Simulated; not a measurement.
**Structures of Si$_{3}$Sn: which is lowest?**

Plane-wave DFT with scalar-relativistic PAW potentials, cutoff 420 eV, Γ-centred meshes chosen by cell and gap, Gaussian smearing with energies taken to zero width. Every cell was relaxed (cell and atoms) in a run of its own, within the symmetry of its start. Functional: PBE.

Relaxed structures (starts from databases or built by putting these elements on another compound's sites):
A. Pm-3m, 4 atoms in the computed cell, a = 4.196 Å; sites (symmetry × multiplicity) Si 4/mm.m × 3, Sn m-3m × 1; start: built
B. Pm-3n, 8 atoms in the computed cell, a = 5.320 Å; sites (symmetry × multiplicity) Si -4m.2 × 6, Sn m-3. × 2; start: built
C. P4/nmm, 8 atoms in the computed cell, a = 5.024 Å, c = 6.569 Å; sites (symmetry × multiplicity) Si 2mm. × 4 + 4mm × 2, Sn 4mm × 2; start: built

**Question.** Rank them by energy. Could pressure change the order?

**Answer.**
```csv
structure,group,E − E(lowest) (meV/atom),V (Å³/atom),gap on mesh (eV)
C,P4/nmm,0.0,20.72,0.00
A,Pm-3m,277,18.47,0.00
B,Pm-3n,325,18.82,0.00
```

C is lowest, 277 meV/atom under A. A is denser by 2.25 Å³/atom, so pressure favours it: ΔE/ΔV, with ΔE in eV and 1 eV/Å³ = 160.2 GPa, gives about 20 GPa for equal enthalpy if both cells were rigid; at such pressures compression changes ΔV much, so this is a scale only. Other structures may lie lower than all of these, and vibrations aren't counted.

Run times: 3 timed runs behind this (PBE cell relaxation; inputs of 4 to 8 atoms) took 6 to 59 s of wall time each, on 1 to 2 threads of Intel Xeon 6975P-C (Granite Rapids) or virtual AMD Turin (Zen 5). Launch command of the longest: `dft run input.yaml --threads 1 --pin off --max-ram 2560MiB --backend cpu --events-out ev --progress --plain --runs-dir out`. The hosts were shared with other jobs. The program was a development build.
